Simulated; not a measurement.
Structure: an ordered 4-atom cell of KYSe₂ on the rocksalt lattice (R-3m), at its r2SCAN minimum. Space group R-3m (No. 166), trigonal; a = 4.200 Å, c = 22.831 Å in the conventional setting, 29.07 Å³ an atom. K is surrounded by 6 Se at 3.30 Å; Y is surrounded by 6 Se at 2.89 Å; Se is surrounded by 3 Y at 2.89 Å and 3 K at 3.30 Å.

3 runs of a plane-wave code on this cell differ in the functional (and in the settings that go with it). Levels are in eV from each run's valence top; v1 is the last filled band, c1 the first empty one.

Run A, mean stress -3.2 GPa (compression positive):
```
point     v4     v3     v2     v1    c1    c2
    Γ  -1.58  -0.33   0.00   0.00  2.85  2.86
    T  -1.53  -1.33  -0.13  -0.13  2.90  2.90
   H₂  -2.14  -1.40  -1.32  -1.25  3.05  3.62
```

Run B, mean stress 0.0 GPa (compression positive):
```
point     v4     v3     v2     v1    c1    c2
    Γ  -1.57  -0.32   0.00   0.00  3.43  3.43
    T  -1.52  -1.20  -0.12  -0.12  3.48  3.48
   H₂  -2.13  -1.39  -1.31  -1.24  3.65  4.23
```

Run C, mean stress +0.5 GPa (compression positive):
```
point     v4     v3     v2     v1    c1    c2
    Γ  -1.56  -0.32   0.00   0.00  2.98  2.98
    T  -1.51  -1.25  -0.12  -0.12  3.02  3.02
   H₂  -2.11  -1.38  -1.31  -1.23  3.19  3.75
```

Problem. Match the runs to LDA, PBE, r2SCAN.

Solution. A is LDA, B is r2SCAN, C is PBE. In order of the gap: LDA 1.80, PBE 1.94, r2SCAN 2.36 eV. The stress vanishes for r2SCAN, which relaxed the cell.

All values are calculated for a non-magnetic cell, which may be hypothetical.

Spin-orbit coupling is left out.

Wall-clock times with 4 atoms in the input: LDA single point, 15 s; PBE band structure, 19 s; r2SCAN single point, 40 s; PBE relaxation, 60 s; r2SCAN relaxation, 84 s. They ran on 2 threads of AMD EPYC (Zen 3). Launch command: `dft run input.yaml --threads 2 --pin off --max-ram 2211MiB --backend cpu --events-out ev --progress --plain --runs-dir out`. Each time covers all that its run computed. The hosts were shared with other jobs. The program was a development build.
